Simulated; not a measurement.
The system is CuO.

```
Cu O
1.0
     2.55255    0.00000    0.00000
     0.00000    2.55255    0.00000
     0.00000    0.00000    2.55255
Cu O
1 1
Direct
  0.00000 0.00000 0.00000
  0.50000 0.50000 0.50000
```

Measurements of this composition are mostly on another form, of space group No. 15.

| Quantity | Value |
| --- | --- |
| Program | unnamed code |
| Task | relaxation of cell and atoms |
| Functional | PBE |
| Dispersion | D3(BJ) |
| Potentials or basis | built-in PAW |
| Cutoff | 420 eV (not typed: the program's choice for these potentials) |
| k mesh | 10 × 10 × 10 |
| Occupations | fermi-dirac, width 0.05 eV |
| Spin | no spin polarisation |

At the start: volume 8.32 Å³/atom.

Problem. Where does the relaxation end?

Solution. It ends after 7 steps and the volume is 8.87 Å³/atom (+6.6 %); space group Pm-3m (No. 221, to 0.05 Å).

Step by step:
```csv
step,energy change (eV),largest force (eV/Å),volume (Å³)
1,0.0000,0.0000,16.63
2,-0.0292,0.0000,17.12
3,-0.0385,0.0000,17.63
4,-0.0384,0.0000,17.69
5,-0.0452,0.0000,17.69
6,-0.0450,0.0000,17.73
7,-0.0452,0.0000,17.73
```

Final structure:
```xyz
2
Lattice="2.6076 0.0000 0.0000 0.0000 2.6076 0.0000 0.0000 0.0000 2.6076" Properties=species:S:1:pos:R:3 pbc="T T T"
Cu    0.0000    0.0000    0.0000
O     1.3038    1.3038    1.3038
```

Caveat: the plane-wave basis is chosen anew once the cell has moved, so the energies of steps on either side of that aren't comparable; the pressure holds a Pulay correction of +0.8 GPa for the finite cutoff; an odd number of electrons without spin polarisation forces a metal; a magnetic or distorted state may lie lower; the run has no spin polarisation; pairwise dispersion overbinds metals, which lowers pressure and volume.

Time and hardware: the PBE+D3(BJ) cell relaxation behind this (2 atoms in its input) took 4.5 s on 2 threads of Arm Neoverse V2, with a peak memory of 0.28 GiB. The command was `dft run input.yaml --threads 2 --pin off --max-ram 5632MiB --backend cpu --events-out ev --progress --plain --runs-dir out`. The host was shared, and the program was a development build.
